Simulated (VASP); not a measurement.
# TiTe₂: molecular dynamics with a thermostat

TiTe₂, P-3m1 (no. 164), 12 atoms in the cell. PBE, molecular dynamics; PAW potentials Te, Ti (PBE set).

Ensemble: NVT; Target temperature (K): 600.

## Input

INCAR:
```
  GGA = PE
  PREC = Normal
  ENCUT = 200
  EDIFF = 1E-5
  NELMIN = 4
  NELM = 60
  ALGO = Normal
  LREAL = Auto
  LASPH = T
  ISMEAR = 0
  SIGMA = 0.05
  ISYM = 0
  LWAVE = F
  LCHARG = F
  IBRION = 0
  NSW = 80
  POTIM = 3.0
  TEBEG = 600
  TEEND = 600
  ISIF = 2
  MDALGO = 1
  ANDERSEN_PROB = 0.05
  RANDOM_SEED = 719562 0 0
  KPAR = 2
```

KPOINTS:
```
k-points
0
Monkhorst-Pack
  2 2 2
```

POSCAR:
```
TiTe2
1.0
    7.5540000000      0.0000000000      0.0000000000
   -3.7770000000      6.5419559002      0.0000000000
    0.0000000000      0.0000000000      6.4980000000
Te Ti
8 4
Direct
    0.1666666667      0.3333333334      0.7372000000
    0.1666666667      0.8333333334      0.7372000000
    0.6666666666      0.3333333334      0.7372000000
    0.6666666666      0.8333333334      0.7372000000
    0.3333333334      0.1666666667      0.2628000000
    0.3333333334      0.6666666667      0.2628000000
    0.8333333333      0.1666666667      0.2628000000
    0.8333333333      0.6666666667      0.2628000000
    0.0000000000      0.0000000000      0.0000000000
    0.0000000000      0.5000000000      0.0000000000
    0.5000000000      0.0000000000      0.0000000000
    0.5000000000      0.5000000000      0.0000000000
```

Commands:
```
cat potpaw_PBE.64/Te/POTCAR potpaw_PBE.64/Ti/POTCAR > POTCAR
mpirun -np 2 vasp_std > vasp.out
```

## Result

- Mean temperature (K): 464
- Rise of the mean potential energy above the start (meV/atom): 44.8
- Electronic steps per ionic step after the first: 5.5

Course of the run:

| Time (fs) | Temperature (K) | Potential energy less the first (meV/atom) |
|---|---|---|
| 3 | 600 | 0.0 |
| 21 | 487 | 13.2 |
| 39 | 272 | 34.1 |
| 57 | 684 | 35.2 |
| 75 | 710 | 60.5 |
| 93 | 540 | 86.0 |
| 111 | 606 | 62.9 |
| 132 | 359 | 63.4 |
| 150 | 404 | 57.6 |
| 168 | 287 | 50.5 |
| 186 | 252 | 47.4 |
| 204 | 356 | 37.1 |
| 222 | 558 | 22.5 |
| 240 | 633 | 29.6 |

REPORT:
```
MDALGO =   1
         ANDERSEN_PROB =  0.05000000
               SCALING =       0
                 CNEXP =     9.000   14.000
           RANDOM_SEED =            719562                0                0

   original number of atomic DOF:         33
   number of independent constraints:      0
   number of active DOF:                  33

========================================
         MD step No.       1
========================================

  Atomic velocities initialized by STEP_tb

  >Energies
                    E_tot             E_pot             E_kin               EPS                ES
   e_b>   -0.63677508E+02   -0.64530718E+02    0.85320954E+00    0.00000000E+00    0.00000000E+00

  >Temperature
               T_sim     T_inst
   tmprt>    600.000    600.062

  >Thermostat, num. of collisions:                0

           RANDOM_SEED =            719562              150                0

[... steps left out ...]

========================================
         MD step No.      80
========================================

  >Energies
                    E_tot             E_pot             E_kin               EPS                ES
   e_b>   -0.63276030E+02   -0.64176115E+02    0.90008491E+00    0.00000000E+00    0.00000000E+00

  >Temperature
               T_sim     T_inst
   tmprt>    600.000    633.030

  >Thermostat, num. of collisions:                0

           RANDOM_SEED =            719562             7260                0
```

OSZICAR:
```
N       E                     dE             d eps       ncg     rms          rms(c)
DAV:   1     0.247282511859E+03    0.24728E+03   -0.12769E+04   936   0.633E+02
DAV:   2    -0.342813765445E+02   -0.28156E+03   -0.27097E+03  1089   0.194E+02
DAV:   3    -0.723301464121E+02   -0.38049E+02   -0.36322E+02  1264   0.670E+01
DAV:   4    -0.736590117545E+02   -0.13289E+01   -0.13214E+01  1168   0.148E+01
DAV:   5    -0.736893867916E+02   -0.30375E-01   -0.30360E-01  1138   0.262E+00    0.271E+01
DAV:   6    -0.728451562209E+02    0.84423E+00   -0.14364E+02  1310   0.442E+01    0.262E+01
DAV:   7    -0.659151892786E+02    0.69300E+01   -0.11846E+02  1332   0.527E+01    0.141E+01
DAV:   8    -0.648325005113E+02    0.10827E+01   -0.53690E+00  1188   0.956E+00    0.612E+00
DAV:   9    -0.645551136782E+02    0.27739E+00   -0.32710E+00  1416   0.795E+00    0.297E+00
DAV:  10    -0.645535015325E+02    0.16121E-02   -0.67039E-01  1402   0.371E+00    0.183E+00
DAV:  11    -0.645554760584E+02   -0.19745E-02   -0.12839E-01  1368   0.159E+00    0.166E+00
DAV:  12    -0.645327355945E+02    0.22740E-01   -0.76793E-02  1416   0.124E+00    0.109E+00
[... left out ...]
DAV:   1    -0.641748288169E+02    0.38158E-01   -0.54012E-01   936   0.312E+00    0.516E-01
DAV:   2    -0.641772083664E+02   -0.23795E-02   -0.32053E-02  1304   0.767E-01    0.320E-01
DAV:   3    -0.641767468733E+02    0.46149E-03   -0.15425E-02  1352   0.575E-01    0.247E-01
DAV:   4    -0.641762139213E+02    0.53295E-03   -0.37491E-03  1352   0.302E-01    0.151E-01
DAV:   5    -0.641762024648E+02    0.11457E-04   -0.83625E-04  1344   0.125E-01    0.134E-01
DAV:   6    -0.641761646645E+02    0.37800E-04   -0.69843E-04  1344   0.123E-01    0.668E-02
DAV:   7    -0.641761203954E+02    0.44269E-04   -0.46799E-04  1384   0.101E-01    0.292E-02
DAV:   8    -0.641761147474E+02    0.56479E-05   -0.33178E-05   944   0.299E-02
     80 T=   633. E= -.63276030E+02 F= -.64176115E+02 E0= -.64171029E+02  EK= 0.90008E+00 SP= 0.00E+00 SK= 0.00E+00
```

Limits: 240 fs of 12 atoms are too short for converged averages.

VASP 6.6.1 took 416 s on 2 cores (AMD EPYC 9R45 (Zen 5)), a shared host.
